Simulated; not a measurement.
An input:

```yaml
crystal:
  lattice:
    - [3.3614414223, 0.0, 0.0]
    - [0.0, 3.3614414223, 0.0]
    - [0.0, 0.0, 5.032156044]
  atoms:
    - { symbol: Er, position: [0.0, 0.0, 0.0], spin: 2.417 }
    - { symbol: Er, position: [0.5, 0.5, 0.5], spin: -2.417 }
hamiltonian:
  xc: lda
  pseudopotentials:
    kind: paw
    paw:
      Er: "pseudopotentials/Er.paw"
basis:
  ecutwfc: 420
  fft_grid_basis: typed
kpoints:
  mp_grid: { grid: [12, 12, 8], shift: [0, 0, 0] }
magnetization:
  spin_polarized: true
scf:
  occupations: { method: fermi_dirac, width: 0.05 }
output:
  write_density: true
  write_potential: true
  elf: true
  volumetric_format: npy
```

Output

```
Warning: the record states the generating functional pbe (its physics header spells it `PBE`), which answers neither for hamiltonian.xc's functional nor for the lda family's — results may be inconsistent (PPs are generated against a specific XC)
Warning: where an SCF of this run starts from atoms to list the orders of its open shells, Er (site 0, from 0) starts with 2.52 μB on its 4f shell, in the place of the 2.42 μB that the deck gives it: an open f shell starts with all that it can hold by Hund's first rule. To start from spheres of the given moment, type scf.initial_density.shell_occupations: []
Warning: where an SCF of this run starts from atoms to list the orders of its open shells, Er (site 1, from 0) starts with -2.52 μB on its 4f shell, in the place of the -2.42 μB that the deck gives it: an open f shell starts with all that it can hold by Hund's first rule. To start from spheres of the given moment, type scf.initial_density.shell_occupations: []
Engine: dft, x86_64-unknown-linux-gnu
Pseudopotentials: kind: paw
Pseudopotential: Er, paw, valence charge 22, recommended cutoff 420 eV (normal) 
Functional definition: SPW92
  exchange = slater_x
  correlation = pw_c
Crystal: 2 atoms, lattice volume = 56.860 Å³
Basis set: ecut = 420 eV, 1105 PW (Γ)
Bands: 30, of which v1, the nominal top of the filled ones, is band 22 counted from 1 (21 counted from 0)
Symmetry: 16 space group operations
Space group: P4/mmm (ITA 123), of the structure as read, at distance tolerance 3.8e-5 Å
Magnetic group: BNS 123.350 (UNI 1010), of the structure as read, at distance tolerance 3.8e-5 Å
k-points: 140 of 1152
Non-local potential: Er, projectors of the file, l = 0: 3, l = 1: 2, l = 2: 2, l = 3: 3
PAW form: soft (Blöchl's): semilocal exchange-correlation on the pseudo side does not see the compensation charge
PAW frozen core: Er, regenerated for the run's functional, and the local potential with it (the file was generated under x = pbe(κ = 0.804, μ = 0.2195149727645171), c = pbe(β = 0.06672455060314922))
PAW one-centre angular grid: Er, 590 points (default); XC on 64 Gauss nodes
Initial density: superposition of atomic densities (chi_scale 0.1, normalization cell)
Starting moments: Σ|m| = 4.834 μB on 2 of 2 sites
Starting magnetic order: antiferromagnet; a translation exchanges its spin sublattices: spin-degenerate at every k-point
Initial wavefunctions: pseudopotential atomic-orbital guess
Functional: x = slater, c = lda
SCF iter   1: F=—  HF=-23725.255724 eV  |F-HF|=—  |Δ(HF+E_count)|=         —  Δρ=1.44e-2 (↑1.44e-2 ↓1.44e-2)  dr2=3.77e-1  dr2_m=2.62e-3  M=-0.000 μB ∫|m|=5.002 μB  β_m=0.30  ethr=3.10e-3  ⟨swp⟩=5.2  Hψ=33287  notcnv=0  defer=4
Mixer restart at iter 1: flushing history
spin=Collinear: Kerker preconditioning applied to the charge; magnetization (m = ρ↑ − ρ↓) channel mixes plain (no charge-response kernel on spin).
SCF iter   2: F=—  HF=-23724.968713 eV  |F-HF|=—  |Δ(HF+E_count)|=   2.87e-1  Δρ=6.59e-3 (↑6.59e-3 ↓6.59e-3)  dr2=9.35e-2  dr2_m=1.60e-3  M=-0.000 μB ∫|m|=4.987 μB  β_m=0.41  ethr=8.57e-4  ⟨swp⟩=2.8  Hψ=18086  notcnv=0  defer=22
...
SCF iter  12: F=—  HF=-23725.012054 eV  |F-HF|=—  |Δ(HF+E_count)|=   3.87e-4  Δρ=5.75e-4 (↑3.76e-4 ↓5.75e-4)  dr2=3.88e-4  dr2_m=1.08e-5  M=0.001 μB ∫|m|=4.872 μB  β_m=0.62  ethr=4.61e-7  ⟨swp⟩=3.1  Hψ=28535  notcnv=0  defer=82
SCF iter  13: F=—  HF=-23725.011811 eV  |F-HF|=—  |Δ(HF+E_count)|=   2.44e-4  Δρ=1.67e-4 (↑1.67e-4 ↓1.57e-4)  dr2=2.91e-5  dr2_m=7.94e-7  M=0.000 μB ∫|m|=4.876 μB  β_m=0.80  ethr=4.61e-7  ⟨swp⟩=2.8  Hψ=29256  notcnv=0  defer=69
SCF iter  14: F=—  HF=-23725.011833 eV  |F-HF|=—  |Δ(HF+E_count)|=   2.19e-5  Δρ=3.58e-5 (↑3.58e-5 ↓2.76e-5)  dr2=1.74e-6  dr2_m=1.26e-7  M=0.000 μB ∫|m|=4.873 μB  β_m=0.90  ethr=6.62e-8  ⟨swp⟩=2.0  Hψ=24173  notcnv=0  defer=65
SCF iter  15: F=—  HF=-23725.011833 eV  |F-HF|=—  |Δ(HF+E_count)|=   1.67e-7  Δρ=9.90e-6 (↑9.90e-6 ↓6.05e-6)  dr2=1.40e-7  dr2_m=8.34e-9  M=0.000 μB ∫|m|=4.873 μB  β_m=0.95  ethr=3.96e-9  ⟨swp⟩=2.1  Hψ=21811  notcnv=0  defer=65
SCF iter  16: F=—  HF=-23725.011833 eV  |F-HF|=—  |Δ(HF+E_count)|=   3.30e-8  Δρ=4.40e-6 (↑2.12e-6 ↓4.40e-6)  dr2=8.87e-9  dr2_m=3.21e-9  M=0.000 μB ∫|m|=4.873 μB  β_m=0.97  ethr=3.19e-10  ⟨swp⟩=2.3  Hψ=24566  notcnv=0  defer=65
SCF iter  17: F=—  HF=-23725.011833 eV  |F-HF|=—  |Δ(HF+E_count)|=   4.31e-8  Δρ=1.56e-6 (↑1.27e-6 ↓1.56e-6)  dr2=1.66e-9  dr2_m=5.12e-10  M=0.000 μB ∫|m|=4.873 μB  β_m=0.99  ethr=2.02e-11  ⟨swp⟩=3.0  Hψ=27027  notcnv=0  defer=65
SCF iter  18: F=-23725.011833 eV  HF=-23725.011833 eV  |F-HF|=3.24e-8  |Δ(HF+E_count)|=   8.93e-9  Δρ=5.69e-6 (↑3.41e-6 ↓5.69e-6)  dr2=2.84e-8  dr2_m=5.60e-9  M=-0.000 μB ∫|m|=4.873 μB  ethr=3.78e-12  ⟨swp⟩=3.3  Hψ=54058  notcnv=0
SCF 2 converged in 18 iterations: F = -23725.011833 eV  dr2 = 2.84e-8
SCF converged after 18 iterations
Magnetization: -0.0001 μB (22.0000 up, 22.0000 down)
Absolute magnetization: 4.8705 μB (∫|ρ↑−ρ↓|, with the PAW one-centre terms)
Spin contamination: 1.8563 ħ² per cell (⟨S²⟩ above its minimum at these occupations)
Per-site moments (μB) at R_I (Å): [(2.4240819225746453, 1.3865945866987501), (-2.4241477821806314, 1.3865945866987501)]
Free energy (F): -23725.011833 eV
Harris-Foulkes:  -23725.011833 eV  (|F-HF|=3.24e-8)
Internal energy: -23724.820708 eV  (E = F + TS)
E sigma→0 (E₀):  -23724.916270 eV
Entropy (-TS):   -0.191125 eV (-95.563 meV/atom)
Fermi energy:    13.531866 eV
--- Per-component energies (eV) ---
  E_band       = 91.006008
  E_kinetic    = 758.752942
  E_local      = -8825.577789  (includes V_loc(G=0)·N_el)
  E_nonlocal   = 1372.116999
  E_hartree    = 3765.904437
  E_xc         = -386.975183
  E_vxc        = -455.106804  (∫ρ·V_xc dr)
  E_paw        = -13817.783123  (= ΣΔE_a)
  E_vpaw       = -290.983440  (= ΣTr[D̂ρ^β])
  E_aug_tail   = -0.000001  (compensation charges beyond the density's cutoff)
  E_ewald      = -6595.008636
  E_core_change = 3.749646  (= ΣΔE_core)
  E_smearing   = -0.191125  (= −TS)
  E_closure    = 0.000000  (closes the sum)
  Σ components = -23725.011833   (vs F -23725.011833, Δ=0.00e0)
--- Band table (eV; the first three rows and the last of 430) ---
  k-point 0 ↑: bands = ["-35.5163", "-34.5383", "-9.8786", "-9.4508", "-9.4417", "-8.8156", "-8.6835", "-8.6792", "8.2111", "11.3401", "11.3885", "11.3887", "11.6620", "11.7325", "11.8282", "11.8367", "11.8660", "13.0293", "13.2514", "13.2573", "13.2942", "13.2969", "13.6125", "13.6174", "13.6409", "15.9008", "16.2817", "16.4562", "16.4587", "18.4269"]
  k-point 1 ↑: bands = ["-35.5161", "-34.5385", "-9.8592", "-9.4478", "-9.4387", "-8.8419", "-8.6869", "-8.6827", "8.3626", "11.3366", "11.3879", "11.3883", "11.6408", "11.7271", "11.8309", "11.8361", "11.8660", "13.0445", "13.2503", "13.2927", "13.2967", "13.3128", "13.6085", "13.6144", "13.6383", "15.7442", "16.0142", "16.5613", "16.5638", "18.1514"]
  k-point 2 ↑: bands = ["-35.5155", "-34.5391", "-9.8078", "-9.4405", "-9.4312", "-8.9098", "-8.6954", "-8.6912", "8.8005", "11.3279", "11.3860", "11.3877", "11.4981", "11.7150", "11.8231", "11.8347", "11.8662", "13.0634", "13.2265", "13.2890", "13.2961", "13.5166", "13.5992", "13.6058", "13.6325", "15.3423", "15.5665", "16.8712", "16.8736", "17.4598"]
  k-point 214 ↓: bands = ["-35.4584", "-34.4795", "-9.8980", "-9.8892", "-9.5907", "-9.2065", "-9.2026", "-8.8817", "11.2818", "11.3185", "11.3572", "11.7993", "11.8195", "11.8375", "11.8691", "12.7270", "13.0256", "13.1805", "13.2789", "13.2860", "13.4067", "13.4627", "13.5625", "13.6516", "14.5624", "14.5670", "14.5814", "14.6083", "16.9051", "16.9828"]
```

Command:

```sh
dft run input.yaml --threads 4 --pin off --max-ram 8192MiB --backend cpu --events-out ev --progress --plain --runs-dir out
```

On 4 threads of AMD EPYC (Zen 3) (shared host) this took about 250 s of wall time and 790 s of CPU time, with 0.81 GiB at the peak.

The f occupation was not exhaustively searched.
